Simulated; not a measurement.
Input and command of a plane-wave DFT calculation:

```yaml
crystal:
  lattice:
    - [3.9702761548, 0.0, 0.0]
    - [-1.9851380774, 3.4383600101, 0.0]
    - [0.0, 0.0, 5.671823554]
  atoms:
    - { symbol: V, position: [0.3333333333, 0.6666666667, 0.25], spin: 1.49 }
    - { symbol: V, position: [0.6666666667, 0.3333333333, 0.75], spin: 1.49 }
    - { symbol: Tl, position: [0.0, 0.0, 0.0] }
    - { symbol: Tl, position: [0.0, 0.0, 0.5] }
basis:
  ecutwfc: 420
kpoints:
  mp_grid: { grid: [6, 6, 4] }
hamiltonian:
  xc: pbe
scf:
  occupations: { method: gaussian, width: 0.1 }
  lower_state_search: "off"
output:
  forces: true
  stress: true
  eigenvalues: true
  populations: true
magnetization:
  spin_polarized: true
relax:
  adjacent_minimum: "off"
  f_tol: 0.04
  max_steps: 70
  cell: { stress_tol: 0.4 }
```

```bash
dft run input.yaml --threads 1 --pin off --max-ram 2560MiB --backend cpu --events-out ev --progress --plain --runs-dir out
```

Processor: Intel(R) Xeon(R) Platinum 8488C (Sapphire Rapids), 1 thread, on a host shared with other jobs.

Q: How long does it run, and how much memory does it take?

A: About 2.2 min on 1 thread of Intel(R) Xeon(R) Platinum 8488C (Sapphire Rapids) (shared host), peak memory 0.48 GiB. It solves 33 bands at 21 k points (the mesh reduced by the symmetry that the task leaves, which can be less than the crystal's) with about 1639 plane waves (on the last cell), in 164 SCF iterations over 20 ionic steps.
